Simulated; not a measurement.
# BiOCl: the band gap up the ladder of functionals

One table from this session's results is given with a row withheld; the runs are named, their logs left out.

Program: an electronic-structure code. PAW datasets, plane waves. All values are calculated for a non-magnetic cell, which may be hypothetical.

## Starting point

The cell was relaxed beforehand with r2SCAN+rVV10.

The symmetry is P4/nmm (No. 129, tetragonal); conventional cell a = 3.887 Å, c = 7.375 Å, 18.57 Å³ an atom. O has 4 Bi at 2.31 Å and 4 Cl at 3.24 Å; Bi has 4 O at 2.31 Å and 4 Cl at 3.05 Å; Cl has 4 Bi at 3.05 Å and 4 O at 3.24 Å.

Structure file:

```cif
data_structure
_symmetry_space_group_name_H-M 'P4/nmm:1'
_symmetry_Int_Tables_number 129
_cell_length_a 3.8867
_cell_length_b 3.8867
_cell_length_c 7.3751
_cell_angle_alpha 90.000
_cell_angle_beta 90.000
_cell_angle_gamma 90.000
_cell_volume 111.41
loop_
_atom_site_label
_atom_site_type_symbol
_atom_site_symmetry_multiplicity
_atom_site_Wyckoff_symbol
_atom_site_fract_x
_atom_site_fract_y
_atom_site_fract_z
_atom_site_occupancy
O1 O 2 a 0.50000 0.50000 0.00000 1
Bi1 Bi 2 c 0.50000 0.00000 0.82998 1
Cl1 Cl 2 c 0.50000 0.00000 0.35083 1
```

The first run:

The input, input.yaml:

```yaml
crystal:
  lattice:
    - [3.88674575, 0.0, 0.0]
    - [0.0, 3.88674575, 0.0]
    - [0.0, 0.0, 7.3751412981]
  atoms:
    - { symbol: O, position: [0.5, 0.5, 0.0] }
    - { symbol: O, position: [0.0, 0.0, 0.0] }
    - { symbol: Bi, position: [0.5, 0.0, 0.8299815301] }
    - { symbol: Bi, position: [0.0, 0.5, 0.1700184699] }
    - { symbol: Cl, position: [0.5, 0.0, 0.3508335501] }
    - { symbol: Cl, position: [0.0, 0.5, 0.6491664499] }
kpoints:
  mp_grid: { grid: [6, 6, 4] }
  band_path:
    path:
      - [[0.0, 0.0, 0.0], [1.997874837876e-51, 0.5, 0.0], [0.5, 0.5, 0.0], [0.0, 0.0, 0.0], [0.0, 0.0, 0.5], [1.997874837876e-51, 0.5, 0.5], [0.5, 0.5, 0.5], [0.0, 0.0, 0.5]]
      - [[1.997874837876e-51, 0.5, 0.0], [1.997874837876e-51, 0.5, 0.5]]
      - [[0.5, 0.5, 0.0], [0.5, 0.5, 0.5]]
    npoints: 10
hamiltonian:
  xc: pbe
scf:
  occupations: { method: fermi_dirac, width: 0.02 }
  n_extra_bands: 5
output:
  forces: true
  stress: true
  eigenvalues: true
```

On the command line:

```
> dft run input.yaml --threads 4 --pin off --max-ram 7372MiB --backend cpu --events-out ev --progress --plain --runs-dir out
```

Steps of the session up to this table: Band structure with PBE; Single point with r2SCAN; HSE06 at the same geometry; Single point with PBE+SOC; Single point with PBE0; LDA at the same geometry; DDH-PBE0 at the same geometry; Hartree-Fock at the same geometry.

One table of the session follows, with a row left open; its other results are not shown here.

```
       level  gap (eV)
         PBE      2.61
      r2SCAN         ?
       HSE06      3.58
     PBE+SOC      2.30
        PBE0      4.27
         LDA      2.47
    DDH-PBE0      3.70
Hartree-Fock     10.02
```

Q: Estimate the row for r2SCAN from the others.

**Answer.** gap (eV): 3.02. In the column «gap (eV)» it lies between PBE (2.61) and HSE06 (3.58).

Meshes: PBE 6×6×4, r2SCAN 6×6×4, HSE06 4×4×2, PBE+SOC 6×6×4, PBE0 4×4×2, LDA 6×6×4, DDH-PBE0 4×4×2, Hartree-Fock 4×4×2

PBE reaches 73 % of the HSE06 value, and r2SCAN 84 %. PBE0 lies 0.69 eV above HSE06, which differs from it by screening the long-range exchange.

Caveats from the session: Warnings in the runs' records: stress scf threshold loose, stress exchange threshold loose.

Time and hardware: 8 timed runs behind this (inputs of 6 atoms) took 2.5 to 53 s of wall time each (median 28 s), on 4 threads of Arm Neoverse V1. For example: LDA single point, 2.5 s; PBE band structure, 3.7 s; r2SCAN single point, 5.1 s; PBE0 single point, 38 s; HSE06 single point, 39 s. This isn't a like-for-like benchmark. The hosts were shared with other jobs. The program was a development build.
